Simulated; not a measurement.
HfZr₄Ge₃, before and after

The guess for HfZr₄Ge₃ was proposed by analogy with related compounds (P-6c2, No. 188). Its size is a guess.

POSCAR.start

```
Zr Hf Ge
1.0
     7.70000    0.00000    0.00000
    -3.85000    6.66840    0.00000
     0.00000    0.00000    5.39000
Zr Hf Ge
8 2 6
Direct
  0.00000 0.24000 0.25000
  0.24000 0.00000 0.25000
  0.76000 0.76000 0.25000
  0.24000 0.24000 0.75000
  0.00000 0.76000 0.75000
  0.76000 0.00000 0.75000
  0.66667 0.33333 0.00000
  0.66667 0.33333 0.50000
  0.33333 0.66667 0.00000
  0.33333 0.66667 0.50000
  0.39500 0.39500 0.25000
  0.00000 0.60500 0.25000
  0.60500 0.00000 0.25000
  0.00000 0.39500 0.75000
  0.60500 0.60500 0.75000
  0.39500 0.00000 0.75000
```

These are results of an electronic-structure code, DFT PBE, scalar-relativistic, plane waves, PAW, not measurements. Cutoff 420 eV, Gaussian smearing, Γ-centred meshes. Cell and atoms relax first on a coarse mesh, the cell is then made exact in the group found at 0.06 to 0.08 Å, and last on a converged mesh; the steps can't lower the symmetry of their start. No spin polarisation.

POSCAR.end

```
Zr Hf Ge
1.0
     8.07162    0.00000    0.00000
    -4.03581    6.99023    0.00000
     0.00000    0.00000    5.62188
Zr Hf Ge
8 2 6
Direct
  0.99990 0.25337 0.25000
  0.25347 0.00010 0.25000
  0.74663 0.74653 0.25000
  0.25347 0.25337 0.75000
  0.99990 0.74653 0.75000
  0.74663 0.00010 0.75000
  0.66667 0.33333 0.00000
  0.66667 0.33333 0.50000
  0.33333 0.66667 0.00000
  0.33333 0.66667 0.50000
  0.38859 0.38983 0.25000
  0.00124 0.61141 0.25000
  0.61017 0.99876 0.25000
  0.00124 0.38983 0.75000
  0.61017 0.61141 0.75000
  0.38859 0.99876 0.75000
```

The symmetry stays P-6c2 (No. 188). The volume per atom grows by 14.6 %, from 17.3 to 19.8 Å³. The shortest distance goes from 2.65 Å (Zr–Ge) to 2.76 Å (Zr–Ge).

```yaml
Volume_per_atom: 19.83 Å³
Density: 7.97 g/cm³
Energy_over_the_elements: −0.78 eV/atom
Gap_on_the_6×6×6_mesh_of_the_16-atom_cell: 0 eV (a metal)
```

Formation energies are uncorrected and refer to the elements' standard structures at the same level. It lies below the elements, which doesn't yet make it stable against other compounds or structures.

The last run used Gaussian smearing of 0.10 eV. These runs have no spin–orbit coupling, which can matter for Hf. A structure relaxed within its symmetry needn't be a true minimum.

Cost: 3 of the runs behind this (inputs of 16 atoms; 1 unconverged or failed) lasted 2 to 9.1 min of wall time each, on one thread of Intel Xeon Platinum 8488C (Sapphire Rapids). Launch command: `dft run input.yaml --threads 1 --pin off --max-ram 2560MiB --backend cpu --events-out ev --progress --plain --runs-dir out`. The hosts were shared with other jobs. The program was a development build.
